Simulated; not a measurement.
Computed with DFT PBE, scalar-relativistic, plane waves, PAW. Settings: cutoff 420 eV, Γ-centred meshes spaced at most about 0.3 Å⁻¹, and about 0.25 Å⁻¹ or finer for metals (2π included), Gaussian smearing. No spin polarisation.

Temperature and zero-point effects are left out.

Two relaxed structures of LiAg3Cl3:

A.

```xyz
7
Lattice="6.9152 0.0000 0.0000 0.0000 3.3825 0.0000 -3.3699 0.0000 6.1620" Properties=species:S:1:pos:R:3 pbc="T T T"
Li    3.0550    1.6912    1.3674
Ag    6.4639    1.6912    0.6803
Ag    1.8880    1.6912    4.3325
Ag    4.2193    0.0000    4.7561
Cl   -0.6452    1.6912    5.2011
Cl    4.7166    0.0000    2.0001
Cl    1.3406    0.0000    2.2030
```

B.

```xyz
7
Lattice="7.2062 -1.7750 0.0000 7.2062 1.7750 0.0000 -2.8739 0.0000 6.1458" Properties=species:S:1:pos:R:3 pbc="T T T"
Li    4.0733    0.0000    2.2505
Ag    3.3330    0.0000    5.2519
Ag    6.0553    0.0000    5.8172
Ag   -0.0208    0.0000    1.1103
Cl    6.3479    0.0000    2.8324
Cl   10.1198    0.0000    3.2733
Cl    0.7909    0.0000    6.0959
```

Question: Which form is favoured at zero pressure, and by what margin per atom?

Answer: B is lower, by 10 meV/atom. A has space group Pm (No. 6), 20.6 Å³/atom and no gap on its mesh; B has space group Cm (No. 8), 22.5 Å³/atom and no gap. Counting Cl atoms around Ag and Li (those within 1.25 times the shortest such distance or 1.15 times the sum of covalent radii, 1.27 where that leaves under three; a plus sign parts nearer from farther groups; a slash parts the counts of unlike sites), A has Li 5, Ag 3/4 and B has Li 4, Ag 2/2+1/3. The lower one is the more open, so pressure narrows the difference. In A, Li is surrounded by 5 Cl at 2.35–2.55 Å and 1 Ag at 3.19 Å; Ag on its first site is surrounded by 4 Cl at 2.77–2.90 Å and 3 Ag at 2.78–2.91 Å; Cl on its first site has 1 Li at 2.35 Å and 3 Ag at 2.68–2.70 Å; 4 more sites not described. In B, around Li lie 4 Cl at 2.34–2.35 Å and 1 Ag at 3.09 Å; Ag on its first site is surrounded by 3 Cl at 2.68–2.69 Å, 3 Ag at 2.78–2.85 Å and 1 Li at 3.09 Å; around Cl on its first site lie 1 Li at 2.35 Å, 2 Ag at 2.61 Å and 1 Ag at 3.00 Å; 4 more sites not described. Origin: A, invented; B, invented, then shaken at random and relaxed again. Shaken at random and relaxed again, A falls into B, 10 meV/atom lower, so it is a saddle point or a shallow minimum. Shaken at random and relaxed again, B came back.

The k mesh leaves some 4 meV/atom of noise in the energy of each metallic cell. In Pm, Cm an odd number of electrons in the primitive cell allows no gap without spin; a larger cell or a magnetic state could open one. A magnetic state wasn't ruled out in cells without spin, among them Pm, Cm.
